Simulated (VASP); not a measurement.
# C: G0W0 on PBE, by tags set and frequency points

C, Fd-3m (no. 227), 2 atoms in the cell. PBE, GW; PAW potentials C_GW (PBE set).

| Tags set | Frequency points | Quasiparticle gap on the mesh (eV) | Gap of the starting point on the mesh (eV) | Quasiparticle gap at the zone centre (eV) | Starting gap at the zone centre (eV) | Correction of the gap between the band edges on the mesh (eV) | Time (s) |
|---|---|---|---|---|---|---|---|
| NOMEGA = 48, OMEGAMAX left out | 48 | 5.78 | 4.43 | 7.25 | 5.58 | 1.35 | 6.1 |
| NOMEGA = 48, OMEGAMAX = 30 | 48 | 5.78 | 4.43 | 7.25 | 5.58 | 1.35 | 6.2 |
| NOMEGA = 96, OMEGAMAX left out | 96 | 5.78 | 4.43 | 7.25 | 5.58 | 1.35 | 6.4 |
| NOMEGA = 96, OMEGAMAX = 30 | 96 | 5.78 | 4.43 | 7.25 | 5.58 | 1.34 | 6.5 |
| NOMEGA = 96, OMEGAMAX = 20 | 96 | 5.77 | 4.43 | 7.24 | 5.58 | 1.33 | 6.4 |
| NOMEGA = 96, OMEGAMAX = 60 | 96 | 5.78 | 4.43 | 7.25 | 5.58 | 1.35 | 6.3 |
| NOMEGA = 200, OMEGAMAX left out | 200 | 5.77 | 4.43 | 7.24 | 5.58 | 1.33 | 7.5 |
| NOMEGA = 200, OMEGAMAX = 30 | 200 | 5.77 | 4.43 | 7.23 | 5.58 | 1.33 | 7.1 |

Limits: the gaps are those between levels on the mesh, so a band edge that lies off it isn't seen.

## Input of the first row

INCAR.step1:
```
SYSTEM = C
PREC = Accurate ; ENCUT = 500
ISMEAR = 0 ; SIGMA = 0.05
LASPH = .True. ; LREAL = .False.
GGA = PE ; ALGO = Normal
EDIFF = 1E-8 ; NELM = 150
LWAVE = .True. ; LCHARG = .False.
KPAR = 4
```

INCAR.step2, as INCAR.step1 but for:
```
- ALGO = Normal
- NELM = 150
+ ALGO = Exact
+ NELM = 1
+ ISTART = 1
+ NBANDS = 56
+ LOPTICS = .True.
```

INCAR.step3:
```
SYSTEM = C
PREC = Accurate ; ENCUT = 500
ISMEAR = 0 ; SIGMA = 0.05
LASPH = .True. ; LREAL = .False.
GGA = PE ; ALGO = EVGW0
NBANDS = 56 ; NBANDSGW = 8
ENCUTGW = 160 ; NOMEGA = 48
PRECFOCK = Fast ; ISTART = 1
LWAVE = .False. ; LCHARG = .False.
NELMGW = 1 ; KPAR = 4
```

KPOINTS:
```
k-points
0
Gamma
  4 4 4
```

POSCAR:
```
C
1.0
    0.0000000000      1.7833700000      1.7833700000
    1.7833700000      0.0000000000      1.7833700000
    1.7833700000      1.7833700000      0.0000000000
C
2
Direct
    0.7500000000      0.7500000000      0.7500000000
    0.5000000000      0.5000000000      0.5000000000
```

Commands (each step's output is kept before the next begins):
```
cat potpaw_PBE.64/C_GW/POTCAR > POTCAR
cp INCAR.step1 INCAR
mpirun -np 4 vasp_std > vasp.out
cp INCAR.step2 INCAR
mpirun -np 4 vasp_std > vasp.out
cp INCAR.step3 INCAR
mpirun -np 4 vasp_std > vasp.out
```

Changes of the last row against the first:
```
(step 3)
- NOMEGA = 48
+ NOMEGA = 200
+ OMEGAMAX = 30
```

VASP 6.6.1 took 6.1 s on 4 cores (Intel Xeon Platinum 8488C (Sapphire Rapids)), a shared host.
